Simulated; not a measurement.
The calculation used DFT PBE, scalar-relativistic, plane waves, PAW. All cells share a 420 eV cutoff and Γ-centred k meshes spaced about 0.3 Å⁻¹ or finer (0.25 for metals, 2π included). No spin polarisation.

Relaxed structures of Li3YIr3Pd, with energies over the first row. Coordination counts all near atoms (those within 1.25 times the shortest distance at each site; a plus sign parts nearer from farther groups; a slash parts the counts of unlike sites).

```tsv
#	form	sites	V (Å³/atom)	coordination	ΔE (meV/atom)
1	P4mm	Li 2c, 1b; Y 1a; Pd 1b; Ir 2c, 1a	15.7	Li 8+4/4+9, Y 12+2, Pd 12+2, Ir 8+4/13	0
2	P4mm	Li 2c, 1a; Y 1b; Pd 1a; Ir 2c, 1b	17.0	Li 4+4/8, Y 8+4, Pd 12, Ir 12	40
```

A further structure, relaxed alike:

```
CELL_PARAMETERS angstrom
2.82484 1.63092 4.39548
-2.82484 1.63092 4.39548
0.00000 -3.26184 4.39548
ATOMIC_POSITIONS crystal
Li 0.00000 0.00000 0.50000
Li 0.50000 0.00000 0.00000
Li 0.00000 0.50000 0.00000
Y 0.50000 0.50000 0.50000
Pd 0.00000 0.00000 0.00000
Ir 0.50000 0.50000 0.00000
Ir 0.00000 0.50000 0.50000
Ir 0.50000 0.00000 0.50000
```

Question: Place it among the others.

Answer: It is the lowest, 115 meV/atom below row 1, with space group R-3m (No. 166) and 15.2 Å³/atom. Counting all near atoms, this cell has Li 12, Y 12, Pd 12, Ir 12 and row 1 has Li 8+4/4+9, Y 12+2, Pd 12+2, Ir 8+4/13. Li has 2 Pd at 2.74 Å, 4 Ir at 2.74 Å, 2 Y at 2.82 Å and 4 Li at 2.82 Å; Y is surrounded by 6 Ir at 2.74 Å and 6 Li at 2.82 Å; around Pd lie 6 Li at 2.74 Å and 6 Ir at 2.82 Å; around Ir lie 2 Y at 2.74 Å, 4 Li at 2.74 Å, 2 Pd at 2.82 Å and 4 Ir at 2.82 Å.

These runs have no spin–orbit coupling, which can matter for Ir. Trial moments fell under 0.15 μB along the way in R-3m and P4mm; another start might hold them. The further cell has imaginary phonons (to 69i cm⁻¹ on its k mesh, which matters in a metal), so it may be a saddle point. A kick in its own cell came back all the same. Other cells relaxed within their symmetry can be saddle points. Some candidate types were left out of the draw beforehand, so a known form may be missing.

Wall time of the runs, where recorded: PBE single point (3 runs, 8 atoms), 22 to 26 s each on one thread; PBE cell relaxation (3 runs, 8 atoms), 23 s to 2 min each on one thread; PBE phonon run, 11 min on 3 threads. They ran on Intel Xeon 6975P-C (Granite Rapids). Launch command of the longest: `dft run input.yaml --threads 3 --pin off --max-ram 7680MiB --backend cpu --events-out ev --progress --plain --runs-dir out`. The times give a sense of scale, and aren't a controlled comparison. The hosts were shared with other jobs. The program was a development build.
